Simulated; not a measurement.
Computed with DFT PBE, scalar-relativistic, plane waves, PAW. Cutoff 420 eV, Γ-centred meshes of about 0.25 Å⁻¹ or finer for metals and 0.3 Å⁻¹ for insulators (2π included), Gaussian smearing. No spin polarisation.

A search over trial structures of GeW gave this relaxed cell.

```
Ge W
1.0
     3.26633    0.00000    0.00000
     0.00000    3.26633    0.00000
     0.00000    0.00000    5.83000
Ge W
2 2
Direct
  0.50000 0.00000 0.36273
  0.00000 0.50000 0.63727
  0.50000 0.00000 0.85904
  0.00000 0.50000 0.14096
```

Task: Is this structure dynamically stable?

Result: As far as tested, yes. The phonons on a 2×2×1 q mesh of the computed 4-atom cell show no imaginary mode. (Phonon run: 12×12×6 k mesh, Gaussian smearing of 0.10 eV.) After random moves of the atoms it relaxes back. The optical modes at Γ run from 138 to 223 cm⁻¹, and the highest mode on the mesh lies at 260 cm⁻¹. Ge is surrounded by 4 W at 2.65 Å, 4 Ge at 2.81 Å, 2 W at 2.89–2.94 Å and 4 Ge at 3.27 Å; W has 4 Ge at 2.65 Å, 4 W at 2.83 Å, 2 Ge at 2.89–2.94 Å and 4 W at 3.27 Å.

Spin–orbit coupling, which can matter for W, is left out. Phonons of metals hang on the k mesh and the smearing.

Wall time of the runs, where recorded: PBE cell relaxation (4 atoms), 40 s on one thread; PBE phonon run, 93 s on 3 threads. They ran on Intel Xeon Gold 6455B (Sapphire Rapids). The times give a sense of scale, and aren't a controlled comparison. The hosts were shared, and the program was a development build.
